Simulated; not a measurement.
Stability checks on a candidate for Na4Hg

The structure comes from a generated guess, relaxed at this level; another structure or a mixture of phases may lie lower.

Level of theory: DFT PBE, scalar-relativistic, plane waves, PAW. The final run on the 5-atom cell used 420 eV, a Γ-centred 8×8×8 mesh, 0.10 eV smearing and no spin polarisation.

```yaml
crystal:
  lattice:
    - [-3.61100, 3.61100, 3.61100]
    - [3.61100, -3.61100, 3.61100]
    - [3.61100, 3.61100, -3.61100]
  atoms:
    - { symbol: Na, position: [0.00000, 0.00000, 0.50000] }
    - { symbol: Na, position: [0.50000, 0.00000, 0.00000] }
    - { symbol: Na, position: [0.00000, 0.50000, 0.00000] }
    - { symbol: Na, position: [0.50000, 0.50000, 0.50000] }
    - { symbol: Hg, position: [0.00000, 0.00000, 0.00000] }
```

Formation energies are uncorrected and refer to the elements' standard structures at the same level. The references include crystalline Hg.

Q: These tests were run: energy against the elements; phonons at Γ. What do they show?

A:

```
                       test                            result
energy against the elements                     −0.04 eV/atom
               phonons at Γ  imaginary modes down to 68i cm⁻¹
```

It fails one test: phonons at Γ. So it isn't even a local minimum.

For metals, differences of a few meV/atom aren't resolved. These runs have no spin–orbit coupling, which can matter for Hg. The run for the phonons used an 8×8×8 k mesh and Fermi–Dirac smearing of 0.15 eV.

Wall-clock times, where recorded: PBE single point (5 atoms), 1.4 s; PBE cell relaxation (2 runs, 5 atoms), 18 to 31 s each; PBE phonon run, 7 min. They ran on one thread of Arm Neoverse V2. Launch command: `dft run input.yaml --threads 1 --pin off --max-ram 2048MiB --backend cpu --events-out ev --progress --plain --runs-dir out`. Each time covers all that its run computed. The hosts were shared, and the program was a development build.
